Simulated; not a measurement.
The calculation used DFT PBE, scalar-relativistic, plane waves, PAW. All cells share a 420 eV cutoff and Γ-centred k meshes spaced at most about 0.3 Å⁻¹ (about 0.25 or finer for metals, 2π included). No spin polarisation.

These are static total energies at zero pressure.

**Question.** Order these relaxed structures of BeBr₃F₄ by energy, lowest first, with the energy over the lowest of them.
1. Space group P2/m (No. 10), monoclinic, a = 6.507 Å, b = 3.347 Å, c = 6.658 Å, β = 98.3°. Be has 2 F at 1.53 Å and 4 F at 2.11 Å; around Br on its first site lie 2 F at 2.03 Å and 4 Br at 3.33–3.35 Å; Br on its second site is surrounded by 2 F at 2.04 Å, 2 Be at 3.33 Å, 2 Br at 3.35 Å, 4 F at 3.50 Å and 4 Br at 3.66 Å; F on its first site has 1 Be at 1.53 Å, 1 Br at 2.04 Å, 4 F at 2.58–2.63 Å, 1 F at 3.05 Å, 2 F at 3.35 Å, 2 Br at 3.41 Å and 2 Br at 3.59 Å; 2 more sites not described.
2. Space group Pm (No. 6), monoclinic, a = 6.460 Å, b = 3.017 Å, c = 9.729 Å, β = 99.0°. Be is surrounded by 4 F at 1.58–1.65 Å; around Br on its first site lie 2 F at 1.98–2.01 Å; Br on its second site is surrounded by 1 F at 1.90 Å and 1 Br at 2.56 Å; F on its first site has 1 Be at 1.59 Å and 1 Br at 1.98 Å; 4 more sites not described.
3. Space group P2/m (No. 10), monoclinic, a = 7.173 Å, b = 2.703 Å, c = 9.338 Å, β = 104.4°. Around Be lie 2 F at 1.40 Å; Br on its first site is surrounded by 2 Br at 2.70 Å; Br on its second site has 2 Br at 2.70 Å; F on its first site is surrounded by 1 Br at 1.90 Å; 2 more sites not described.

**Answer.** 2 (0 meV/atom), 3 (156 meV/atom), 1 (231 meV/atom). Counting F atoms around Be and Br (those within 1.25 times the shortest such distance or 1.15 times the sum of covalent radii; a plus sign parts nearer from farther groups; the shortest distance is added where it exceeds 1.18 times the sum of covalent radii; a slash parts the counts of unlike sites): cell 2 has Be 4, Br 1/2/6 from 3.9 Å; cell 3 has Be 2, Br 2/4 from 3.6 Å/4+2 from 3.9 Å; cell 1 has Be 2, Br 2/4+4 from 3.4 Å. Cell 2 holds Br–Br pairs (shortest 2.56 Å) (bonds between like non-metal atoms; other contacts aren't counted). All come from invented guesses.

Weakly bound directions are ill-defined at this level, which has no dispersion term (Pm, P2/m at 21.9 Å³/atom, P2/m at 17.9 Å³/atom), and this can change margins and order among such cells. In Pm, P2/m at 21.9 Å³/atom, P2/m at 17.9 Å³/atom an odd number of electrons in the primitive cell allows no gap without spin; a larger cell or a magnetic state could open one. Cells relaxed within their symmetry can be saddle points. Some candidate types were left out of the draw beforehand, so a known form may be missing.
